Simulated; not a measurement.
# LaAs: a single-point run

Wanted: a converged single-point run for LaAs, and a check of what comes out. The structure is shown as the input types it.

Method: density functional or hybrid calculation with the settings of its input, plane waves (as first typed).

4 further runs of the same task are left out: 1 for a known fault of the program, 3 that didn't finish.

### Step 1. The starting structure

The structure is cubic, space group Fm-3m (No. 225). The conventional cell has a = 6.204 Å, b = 6.204 Å, c = 6.204 Å, α = 90.00°, β = 90.00°, γ = 90.00°. Around La (site symmetry m-3m) lie 6 As at 3.10 Å. Around As (site symmetry m-3m) lie 6 La at 3.10 Å.

Structure file:

```cif
data_structure
_symmetry_space_group_name_H-M 'Fm-3m'
_symmetry_Int_Tables_number 225
_cell_length_a 6.2041
_cell_length_b 6.2041
_cell_length_c 6.2041
_cell_angle_alpha 90.000
_cell_angle_beta 90.000
_cell_angle_gamma 90.000
_cell_volume 238.80
loop_
_atom_site_label
_atom_site_type_symbol
_atom_site_symmetry_multiplicity
_atom_site_Wyckoff_symbol
_atom_site_fract_x
_atom_site_fract_y
_atom_site_fract_z
_atom_site_occupancy
La1 La 4 a 0.00000 0.00000 0.00000 1
As1 As 4 b 0.50000 0.00000 0.00000 1
```

### Step 2. Running it

Contents of input.yaml:

```yaml
crystal:
  lattice:
    - [0.0, 3.1020290133, 3.1020290133]
    - [3.1020290133, 0.0, 3.1020290133]
    - [3.1020290133, 3.1020290133, 0.0]
  atoms:
    - { symbol: La, position: [0.0, 0.0, 0.0] }
    - { symbol: As, position: [0.5, 0.5, 0.5] }
kpoints:
  mp_grid: { grid: [6, 6, 6] }
hamiltonian:
  xc: pbesol
scf:
  occupations: { method: fermi_dirac, width: 0.02 }
  n_extra_bands: 4
  convergence: { dr2_threshold: 0.01 }
  max_iter: 97
output:
  forces: true
  stress: true
  eigenvalues: true
```

Started as:

```bash
$ dft run input.yaml --threads 4 --pin off --max-ram 3686MiB --backend cpu --events-out ev --progress --plain --runs-dir out
```

Q: Will this input give a usable result? If not, why, and what should change?

This run ends as converged, with warnings (force scf threshold loose, stress scf threshold loose). Its log warns: «scf.convergence.dr2_threshold = 1e-2 eV is looser than this run's default, which is 1e-7 eV or tighter. The error in the forces grows as the threshold's square root ...»

The threshold asked is loose, but the program put off the close and ended at dr2 = 2.5e-9, so little accuracy was lost here.

To check: delete scf.convergence.dr2_threshold (the default then holds).

Run times: of two timed runs behind this (inputs of 2 atoms), the shorter needed 0.94 s of wall time and the longer 0.97 s, on 4 threads (processor not recorded). Among them: PBEsol single point, 0.94 s. The program was a development build.
